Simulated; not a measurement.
# CsBr under strong compression

```yaml
crystal:
  lattice:
    - [4.28600, 0.00000, 0.00000]
    - [0.00000, 4.28600, 0.00000]
    - [0.00000, 0.00000, 4.28600]
  atoms:
    - { symbol: Cs, position: [0.00000, 0.00000, 0.00000] }
    - { symbol: Br, position: [0.50000, 0.50000, 0.50000] }
```

The base volume is that of a database entry, with shape and atoms relaxed on PAW files at held volume, so it needn't be at zero pressure; the structure needn't be the stable phase, at rest or compressed.

Its volume is scaled, and at each volume shape and atoms are relaxed on PAW files; all methods then take that cell.

Level of theory: DFT with r²SCAN, scalar-relativistic, in the program; a Γ-centred 7×7×7 k mesh, Fermi–Dirac smearing of 0.03 eV, no spin polarisation. LAPW: all electrons, basis error target 1 meV/atom; PAW: frozen-core files, cutoff 500 eV; crystal datasets: all electrons, by PAW datasets that the program makes for each cell.

Energies are extrapolated to zero smearing and count from the unscaled cell; pressure is positive in compression; gaps take the mesh and a band path. No temperature or zero-point motion is included.

Spin–orbit coupling is left out, which matters for the heavy atoms. The PAW files were made under PBE.

```csv
V/V0,V (Å³/atom),P LAPW (GPa),ΔE LAPW (eV/atom),P PAW − LAPW (GPa),ΔE PAW − LAPW (meV/atom),gap (eV),space group,shortest distance (Å)
1.00,39.37,0.43,0.000,0.00,0.0,?,Pm-3m,3.712
0.90,35.43,2.85,0.037,0.00,0.1,5.24,Pm-3m,3.584
0.55,21.65,45.9,1.464,0.05,1.4,3.15,Pm-3m,3.041
0.50,19.68,66.1,2.143,0.09,2.3,2.39,Pm-3m,2.946
```

Question: Give the missing entry: row "1.00", column "gap (eV)".

Answer: 5.30.

Question: At the smallest volume, how far do crystal datasets lie from LAPW in pressure?

Answer: crystal datasets: 0.00 GPa, on a LAPW pressure of 66.1 GPa.

Cost: 9 timed runs behind this (inputs of 2 atoms) took 3.7 to 7.5 s of wall time each (median 5.8 s), on one thread of Intel Xeon Platinum 8581C (Emerald Rapids). Launch command: `dft run input.yaml --threads 1 --pin off --max-ram 2048MiB --backend cpu --events-out ev --progress --plain --runs-dir out`. The hosts were shared, and the program was a development build.
